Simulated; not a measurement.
Calculated coordination and 33S quadrupole coupling for CuS

Cell: a structure deposited in the COD whose atoms were relaxed with PBE, the cell held.

```cif
data_CuS
_symmetry_space_group_name_H-M 'Cmcm'
_symmetry_Int_Tables_number 63
_cell_length_a 3.7630
_cell_length_b 6.5680
_cell_length_c 16.2250
_cell_angle_alpha 90.000
_cell_angle_beta 90.000
_cell_angle_gamma 90.000
loop_
_atom_site_label
_atom_site_type_symbol
_atom_site_symmetry_multiplicity
_atom_site_Wyckoff_symbol
_atom_site_fract_x
_atom_site_fract_y
_atom_site_fract_z
Cu1 Cu 4 c 0.5000 0.8936 0.2500
Cu3 Cu 8 f 0.5000 0.8430 0.6082
S7 S 4 c 0.5000 0.7755 0.7500
S9 S 8 f 0.5000 0.5081 0.5650
```

One atom of each set is listed; the run and its k-mesh use a cell of 12 atoms with edges of 3.78, 3.78, 16.23 Å.

The numbers come from a DFT calculation (r2SCAN, plane waves and PAW, scalar-relativistic, collinear spin, 500 eV cutoff, Γ-centred 14×14×3 k-points, Fermi–Dirac smearing 0.05 eV). Start moments as typed (μB): 1 on each Cu, none on the rest.

Q(33S) = -69.40 mb.

Task: Rank these S sites by |C_Q|, smallest first.
A. S9: 1 S at 2.11 Å, 3 Cu at 2.28–2.31 Å
B. S7: 5 Cu at 2.17–2.34 Å

Result: B (1.17 MHz, η = 0.17), A (33.5 MHz, η = 0.05).

The structure holds S–S bonds (2.11 Å). At S9 V_zz points along its shortest bond, to S (within 1°).

The program didn't check the stability of this electronic state in full, so a lower one may lie near. The run finds no gap above 0.1 eV (a metal, or nearly one), so the gradients can move by 10 % or more with the k-mesh. The start moments die out, and the run ends without spin.

Run time: the run behind this (12 atoms in its input) needed 2.6 min of wall time on 4 threads of Intel Xeon 6975P-C (Granite Rapids), with a peak memory of 3.6 GiB. The command was `dft run input.yaml --threads 4 --pin off --max-ram 8192MiB --backend cpu --events-out ev --progress --plain --runs-dir out`. The host was shared, so the time is rough. The program was a development build.
